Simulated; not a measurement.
## ZrSnPt: reading a single point

```xyz
9
Lattice="7.1371 0.0000 0.0000 -3.5685 6.1809 0.0000 0.0000 0.0000 3.8158" Properties=species:S:1:pos:R:3 pbc="T T T"
Pt   -0.0004    4.1208    0.0000
Pt    3.5689    2.0601    0.0000
Zr    4.3179    0.0000    1.9079
Zr    1.4096    2.4414    1.9079
Zr   -2.1590    3.7394    1.9079
Pt    0.0000    0.0000    1.9079
Sn    1.8913    0.0000    0.0000
Sn    2.6229    4.5430    0.0000
Sn   -0.9457    1.6379    0.0000
```

Level: PBEsol, no spin polarisation; 420 eV; 4×4×7 Γ-centred mesh; methfessel-paxton occupations (width 0.0163 eV); the program, fixed geometry.

Give the Bader charges.

Bader charges in e: Zr +1.54, Sn +0.21, Pt -1.83 to -1.60. In the mean Zr gives up most and Pt takes most.

Which atom feels the largest force, and which way?

The largest is on Sn9 (and as large on other atoms): 0.48 eV/Å, components (-0.24, 0.41, 0.00). It makes 51° with the line to a nearest neighbour, Pt2 at 2.66 Å.

What happens at the Fermi level?

It is a metal, with about 5.9 states/eV a cell as the mean within 0.25 eV of the Fermi level, mostly Zr d (63 %) and Pt d (16 %).

What does the stress say?

The pressure is 6.8 GPa (compression positive), so with the atoms held at these fractions the cell would first expand. The principal stresses 5.3, 5.3, 9.9 GPa differ, so its shape would change too.

What do density and ELF say about some of the short contacts?

Pt–Sn at 2.66 Å: least valence density 0.43 e/Å³ and ELF 0.35 there. Zr–Pt at 2.82 Å: least valence density 0.35 e/Å³ and ELF 0.33 there. Zr–Sn at 3.09 Å: least valence density 0.19 e/Å³ and ELF 0.19 there. Both are smooth PAW fields, read partly inside the augmentation spheres.

Origin: a known structure type with other elements, at an estimated volume, so it need not be a known compound.

The run behind this (9 atoms in its input) took 1.8 min of wall time on one thread (processor not recorded). The program was a development build.
